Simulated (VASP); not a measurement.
# MgO: convergence, response to an epitaxial strain

MgO, P-6m2 (no. 187), 2 atoms in the cell. PBE, relaxations at fixed in-plane lattice; PAW potentials Mg, O (PBE set). VASP 6.6.1.

Wanted: D ln c / d ln a, c relaxed at each in-plane lattice within 0.03 d ln c / d ln a; biaxial modulus within 3 %.

D ln c / d ln a, c relaxed at each in-plane lattice: «no result» marks runs set aside, mostly because c didn't follow the strain when the relaxation stopped at once.

The series start from Cutoff ENCUT (eV): 550; k mesh: 7 × 7 × 6; EDIFFG: -0.002; Largest in-plane strain: 0.02. Each series keeps the choices made before it, and each single choice may use up half of a tolerance. Times cover all steps of a run.

## Cutoff ENCUT (eV)

| Cutoff ENCUT (eV) | D ln c / d ln a, c relaxed at each in-plane lattice (d ln c / d ln a) | Biaxial modulus (GPa) |
|---|---|---|
| 350 | 0.012 | 488.3 |
| 400 | 0.064 | 446.2 |
| 450 | 0.089 | 419.8 |
| 500 | 0.096 | 412.6 |
| 550 | 0.099 | 412.3 |
| 600 | 0.098 | 413.3 |
| 700 (reference) | 0.097 | 413.8 |

Chosen: 450, the loosest value from which every tighter one stays within half of the tolerance.

## k mesh

| k mesh | D ln c / d ln a, c relaxed at each in-plane lattice (d ln c / d ln a) | Biaxial modulus (GPa) |
|---|---|---|
| 4 × 4 × 3 | 0.094 | 418.7 |
| 5 × 5 × 5 | 0.088 | 420.1 |
| 7 × 7 × 6 | 0.089 | 419.8 |
| 9 × 9 × 8 | 0.090 | 419.5 |
| 12 × 12 × 11 (reference) | 0.088 | 419.7 |

Chosen: 4 × 4 × 3.

## EDIFFG

| EDIFFG | D ln c / d ln a, c relaxed at each in-plane lattice (d ln c / d ln a) | Biaxial modulus (GPa) | Time (s) |
|---|---|---|---|
| -0.05 | no result | no result | 22 |
| -0.02 | 0.095 | 418.5 | 24 |
| -0.01 | 0.091 | 418.6 | 24 |
| -0.005 | 0.091 | 418.6 | 25 |
| -0.002 | 0.094 | 418.7 | 26 |
| -0.0005 (reference) | 0.094 | 418.6 | 29 |

Chosen: -0.02.

## Largest in-plane strain

| Largest in-plane strain | D ln c / d ln a, c relaxed at each in-plane lattice (d ln c / d ln a) | Biaxial modulus (GPa) | Time (s) |
|---|---|---|---|
| 0.03 | 0.091 | 422.9 | 24 |
| 0.02 (reference) | 0.095 | 418.5 | 24 |
| 0.01 | no result | no result | 21 |
| 0.005 | no result | no result | 19 |

Chosen: 0.03, the loosest value from which every tighter one stays within half of the tolerance (runs without a result left aside).

## All choices together

| Input | D ln c / d ln a, c relaxed at each in-plane lattice (d ln c / d ln a) | Biaxial modulus (GPa) | Time (s) |
|---|---|---|---|
| only the atoms relax, so c stays (naive) | 0.000 | 415 | 28 |
| chosen settings | 0.091 | 422.9 | 24 |
| reference settings throughout | 0.097 | 413.5 | 77 |

The tolerance is met.

## The input

INCAR.step1:
```
PREC     = Accurate       # precision mode
ENCUT    = 450            # plane-wave cutoff, eV
EDIFF    = 1E-8           # SCF threshold, eV
ISMEAR   = 0              # smearing method
SIGMA    = 0.05           # smearing width, eV
LREAL    = False          # projectors in reciprocal space
LASPH    = True           # aspherical terms in the spheres
NELM     = 100            # most SCF steps
ALGO     = Normal         # electronic algorithm
LWAVE    = False          # write WAVECAR
LCHARG   = False          # write CHGCAR
IBRION   = 2              # ionic algorithm
NSW      = 60             # ionic steps
ISIF     = 3              # what is computed and relaxed
EDIFFG   = -0.002         # ionic threshold
POTIM    = 0.5            # step
KPAR     = 4             
```

INCAR.step2, as INCAR.step1 but for:
```
- EDIFFG = -0.002
+ EDIFFG = -0.02
+ LATTICE_CONSTRAINTS = .FALSE. .FALSE. .TRUE.
```

KPOINTS:
```
Automatic mesh
0
Gamma
  4 4 3
  0 0 0
```

POSCAR.step1:
```
MgO
1.0
    2.9380209000      0.0000000000      0.0000000000
   -1.4690104500      2.5444007400      0.0000000000
    0.0000000000      0.0000000000      2.6796800000
Mg O
1 1
Direct
    0.0000000000      0.0000000000      0.0000000000
    0.3333333300      0.6666666700      0.5000000000
```

POSCAR.step2:
```
MgO
1.0
    2.9267176184      0.0000000000      0.0000000000
   -1.4633588092      2.5346118109      0.0000000000
    0.0000000000      0.0000000000      2.6722067303
Mg O
1 1
Direct
    0.0000000000      0.0000000000      0.0000000000
    0.3333333300      0.6666666700      0.5000000000
```

POSCAR.step4:
```
MgO
1.0
    2.8389160899      0.0000000000      0.0000000000
   -1.4194580449      2.4585734566      0.0000000000
    0.0000000000      0.0000000000      2.6722067303
Mg O
1 1
Direct
    0.0000000000      0.0000000000      0.0000000000
    0.3333333300      0.6666666700      0.5000000000
```

POSCAR.step6:
```
MgO
1.0
    2.8828168541      0.0000000000      0.0000000000
   -1.4414084271      2.4965926338      0.0000000000
    0.0000000000      0.0000000000      2.6722067303
Mg O
1 1
Direct
    0.0000000000      0.0000000000      0.0000000000
    0.3333333300      0.6666666700      0.5000000000
```

POSCAR.step8:
```
MgO
1.0
    2.9706183827      0.0000000000      0.0000000000
   -1.4853091913      2.5726309881      0.0000000000
    0.0000000000      0.0000000000      2.6722067303
Mg O
1 1
Direct
    0.0000000000      0.0000000000      0.0000000000
    0.3333333300      0.6666666700      0.5000000000
```

POSCAR.step10:
```
MgO
1.0
    3.0145191470      0.0000000000      0.0000000000
   -1.5072595735      2.6106501653      0.0000000000
    0.0000000000      0.0000000000      2.6722067303
Mg O
1 1
Direct
    0.0000000000      0.0000000000      0.0000000000
    0.3333333300      0.6666666700      0.5000000000
```

Commands (each step's output is kept before the next begins):
```
cat potpaw_PBE.64/Mg/POTCAR potpaw_PBE.64/O/POTCAR > POTCAR
cp INCAR.step1 INCAR
cp POSCAR.step1 POSCAR
mpirun -np 4 vasp_std > vasp.out
# POSCAR: the relaxed cell with a and b scaled by 1
cp INCAR.step2 INCAR
cp POSCAR.step2 POSCAR
mpirun -np 4 vasp_std > vasp.out
cp CONTCAR POSCAR
mpirun -np 4 vasp_std > vasp.out
# POSCAR: the relaxed cell with a and b scaled by 0.97
cp POSCAR.step4 POSCAR
mpirun -np 4 vasp_std > vasp.out
cp CONTCAR POSCAR
mpirun -np 4 vasp_std > vasp.out
# POSCAR: the relaxed cell with a and b scaled by 0.985
cp POSCAR.step6 POSCAR
mpirun -np 4 vasp_std > vasp.out
cp CONTCAR POSCAR
mpirun -np 4 vasp_std > vasp.out
# POSCAR: the relaxed cell with a and b scaled by 1.015
cp POSCAR.step8 POSCAR
mpirun -np 4 vasp_std > vasp.out
cp CONTCAR POSCAR
mpirun -np 4 vasp_std > vasp.out
# POSCAR: the relaxed cell with a and b scaled by 1.03
cp POSCAR.step10 POSCAR
mpirun -np 4 vasp_std > vasp.out
cp CONTCAR POSCAR
mpirun -np 4 vasp_std > vasp.out
```

Limits: this is another structure than the stable one of the compound.

The chosen input took VASP 6.6.1 24 s on 4 cores (Intel Xeon 6975P-C (Granite Rapids)), a shared host.

## An input that fails: the whole cell relaxes, so the strain is gone

It runs to its end, but against the unchanged starting input it is off by 0.100 d ln c / d ln a in the D ln c / d ln a, c relaxed at each in-plane lattice, 100 % in the biaxial modulus.

Changes against the starting input:
```
(steps 2 and 3 and 4 and 5 and 6 and 7 and 8 and 9 and 10 and 11)
- LATTICE_CONSTRAINTS = .FALSE. .FALSE. .TRUE.
```
